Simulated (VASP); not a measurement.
# Rh: free atom by spin multiplicity

Rh, atom in box, 1 atom in the cell. R2SCAN, fixed spin multiplicity; PAW potentials Rh_pv (PBE set).

Vacuum (Å): 10.

## Input

INCAR.step1:
```
ALGO = All ; EDIFF = 1E-5
ENCUT = 700 ; ISMEAR = 0
ISPIN = 2 ; ISYM = 0
LASPH = True ; LCHARG = False
LMAXMIX = 4 ; LMIXTAU = True
LORBIT = 11 ; LREAL = False
LWAVE = False ; MAGMOM = 1
METAGGA = R2SCAN ; NBANDS = 18
NELM = 70 ; NUPDOWN = 1
PREC = Accurate ; SIGMA = 0.002
```

INCAR.step2, as INCAR.step1 but for:
```
- MAGMOM = 1
- NUPDOWN = 1
+ MAGMOM = 3
+ NUPDOWN = 3
```

INCAR.step3 changes the same tags again: MAGMOM = 5; NUPDOWN = 5.

KPOINTS:
```
k-points
0
Gamma
  1 1 1
```

POSCAR:
```
Rh
1.0
   10.0000000000      0.0000000000      0.0000000000
    0.0000000000     10.3000000000      0.0000000000
    0.0000000000      0.0000000000     10.6000000000
Rh
1
Direct
    0.5000000000      0.5000000000      0.5000000000
```

Commands (each step's output is kept before the next begins):
```
cat potpaw_PBE.64/Rh_pv/POTCAR > POTCAR
cp INCAR.step1 INCAR
mpirun -np 4 vasp_gam > vasp.out
rm WAVECAR CHG
cp INCAR.step2 INCAR
mpirun -np 4 vasp_gam > vasp.out
rm WAVECAR CHG
cp INCAR.step3 INCAR
mpirun -np 4 vasp_gam > vasp.out
```

## Result

- Unpaired electrons plus one, at the lowest energy: 4
- Energy of the lowest multiplicity (eV, against VASP's reference atom): -18.69

Energy by multiplicity:

| Unpaired electrons plus one | Energy (eV) | Whole occupations |
|---|---|---|
| 2 | 0.393 | yes |
| 4 | 0.000 | yes |
| 6 | 4.526 | yes |

Limits: A fixed number of unpaired electrons doesn't make a pure spin state.

VASP 6.6.1 took 746 s on 4 cores (Intel Xeon 6975P-C (Granite Rapids)), a shared host.
